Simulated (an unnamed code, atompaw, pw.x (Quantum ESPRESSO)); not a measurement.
# From atom to crystal: PAW (atompaw) potential for Ga

Ga (Z = 31), PAW, made with atompaw 4.2.0.5 (PBEsol, scalar-relativistic). Core [Ar] 3d10, reference 4s1.5 4p1.5. Waves: 4s (bound): rc 1.85 bohr; 4s channel at 4.1 Ry: rc 1.85 bohr; 4p (bound): rc 1.85 bohr; 4p channel at 1.05 Ry: rc 1.85 bohr; 4d channel at -0.15 Ry: rc 1.85 bohr. Local part: bessel scheme, radius 1.40 bohr. Core correction: smooth core density matched at 1.50 bohr. Augmentation charge: sinc compensation charge, radius 1.65 bohr; PAW radius 1.85 bohr; waves and projectors: custom rrkj gramschmidtortho.

Crystal test: bcc Ga in pw.x 7.5, no spin, 14³ k-points, Fermi–Dirac smearing 0.01 Ry, cutoffs 40/400 Ry. The lattice is a test structure that the element need not adopt, and mesh and smearing are coarse.

pw.x input:

```
&control
  calculation='scf', prefix='x', pseudo_dir='./', outdir='./tmp', tstress=.true., disk_io='none'
/
&system
  ibrav=0, nat=1, ntyp=1, ecutwfc=40, ecutrho=400, nbnd=8,
  occupations='smearing', smearing='fd', degauss=0.01
/
&electrons
  conv_thr=1e-09, mixing_beta=0.4, electron_maxstep=70
/
ATOMIC_SPECIES
Ga 1.0 Ga.UPF
CELL_PARAMETERS angstrom
  -1.65462431 1.65462431 1.65462431
  1.65462431 -1.65462431 1.65462431
  1.65462431 1.65462431 -1.65462431
ATOMIC_POSITIONS crystal
Ga 0.0000 0.0000 0.0000
K_POINTS automatic
14 14 14 0 0 0
```

```bash
pw.x < Ga.scf.in > Ga.scf.out
```

Task: How does the run end?

Result: Failed (cdiaghg: S matrix not positive definite). Note: ghost state, extra bound levels that the all-electron valence spectrum of the same l lacks: d at -12.3 eV. A true bound ghost makes a file unfit for plane-wave use. The log shows:

```
Message from routine setup:
     using ibrav=0 with symmetry is DISCOURAGED, use correct ibrav instead
     lattice parameter (alat)  =       5.4158  a.u.
     unit-cell volume          =     122.2798 (a.u.)^3
     number of electrons       =         3.00
     number of Kohn-Sham states=            8
     kinetic-energy cutoff     =      40.0000  Ry
     charge density cutoff     =     400.0000  Ry
     scf convergence threshold =      1.0E-09
     Exchange-correlation= SLA PW PSX PSC
     number of k points=   104  Fermi-Dirac smearing, width (Ry)=  0.0100
     negative rho (up, down):  3.675E-03 0.000E+00
     iteration #  1     ecut=    40.00 Ry     beta= 0.40
     negative rho (up, down):  5.444E-02 0.000E+00
     total energy              =    -150.56099447 Ry
     estimated scf accuracy    <       0.38887492 Ry
     iteration #  2     ecut=    40.00 Ry     beta= 0.40
     negative rho (up, down):  4.576E-02 0.000E+00
     total energy              =    -150.67787157 Ry
     estimated scf accuracy    <       0.03126274 Ry
     iteration #  3     ecut=    40.00 Ry     beta= 0.40
     negative rho (up, down):  4.110E-02 0.000E+00
     total energy              =    -150.68048929 Ry
     estimated scf accuracy    <       0.00281710 Ry
     iteration #  4     ecut=    40.00 Ry     beta= 0.40
     negative rho (up, down):  4.455E-02 0.000E+00
     total energy              =    -150.68397993 Ry
     estimated scf accuracy    <       0.00324270 Ry
     iteration #  5     ecut=    40.00 Ry     beta= 0.40
     negative rho (up, down):  4.516E-02 0.000E+00
     total energy              =    -150.68441142 Ry
     estimated scf accuracy    <       0.00006657 Ry
     iteration #  6     ecut=    40.00 Ry     beta= 0.40
     c_bands:  5 eigenvalues not converged
     c_bands:  5 eigenvalues not converged
     Error in routine cdiaghg (32):
     S matrix not positive definite
```
